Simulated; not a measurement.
Ta and Al on the sites of rock salt: ordering energies of Ta3AlN4

All numbers below come from DFT PBE, scalar-relativistic, plane waves, PAW. All cells share a 420 eV cutoff and Γ-centred k meshes spaced at most about 0.3 Å⁻¹ (about 0.25 or finer for metals, 2π included). No spin polarisation.

These are static total energies at zero pressure. Each row is a relaxed arrangement of Ta and Al on shared sites of the rock salt type. The column n gives the unlike atoms among the 12 nearest shared sites, averaged over those sites; energies count from the lowest row.

```
row       space group    source  atoms  n (of 12)  V (Å³/atom)  gap on mesh (eV)  ΔE (meV/atom)
  1  P4/mmm (No. 123)  invented      8       4.00        10.38                 0              ?
  2     Pmmm (No. 47)  invented      8       5.00        10.32                 0              0
  3  I4/mmm (No. 139)  invented      8       6.00        10.39                 0             61
```

The cell of row 1:

Space group P4/mmm (No. 123). a = 3.081 Å, b = 3.081 Å, c = 8.745 Å, α = 90.00°, β = 90.00°, γ = 90.00°
```json
{"atom": "Ta", "site": "2g", "symmetry": "4mm", "x": "0.0000", "y": "0.0000", "z": "0.7556"}
{"atom": "Ta", "site": "1c", "symmetry": "4/mmm", "x": "0.5000", "y": "0.5000", "z": "0.0000"}
{"atom": "Al", "site": "1d", "symmetry": "4/mmm", "x": "0.5000", "y": "0.5000", "z": "0.5000"}
{"atom": "N", "site": "1a", "symmetry": "4/mmm", "x": "0.0000", "y": "0.0000", "z": "0.0000"}
{"atom": "N", "site": "2h", "symmetry": "4mm", "x": "0.5000", "y": "0.5000", "z": "0.2708"}
{"atom": "N", "site": "1b", "symmetry": "4/mmm", "x": "0.0000", "y": "0.0000", "z": "0.5000"}
```

Q: Estimate the missing energy, and say where the row ranks.

A: 22 meV/atom, above row 2 and below row 3. The count n alone doesn't order these rows. Row 1: Ta on a site of symmetry 4mm is surrounded by 6 N at 2.14–2.24 Å, 8 Ta at 3.05–3.08 Å and 4 Al at 3.12 Å; Ta on a site of symmetry 4/mmm has 4 N at 2.18 Å, 2 N at 2.37 Å and 12 Ta at 3.05–3.08 Å; Al is surrounded by 2 N at 2.00 Å, 4 N at 2.18 Å, 4 Al at 3.08 Å and 8 Ta at 3.12 Å; N on a site of symmetry 4/mmm has 6 Ta at 2.14–2.18 Å; 2 more sites not described.

The k mesh leaves some 4 meV/atom of noise in the energy of each metallic cell. These runs have no spin–orbit coupling, which can matter for Ta. The one arrangement computed on the tungsten carbide type lies 34 meV/atom higher than the lowest row. Only small cells were tried; in real samples the shared sites are often disordered. Some structure types and database cells were kept out of the candidates from the start, so a known form may be missing.

Time and hardware: 4 of the runs behind this (PBE cell relaxation; inputs of 8 atoms) took 3 to 8.5 min of wall time each, on one thread of Intel Xeon at 2.5 GHz (Skylake/Cascade Lake). Launch command: `dft run input.yaml --threads 1 --pin off --max-ram 2560MiB --backend cpu --events-out ev --progress --plain --runs-dir out`. The hosts were shared with other jobs. The program was a development build.
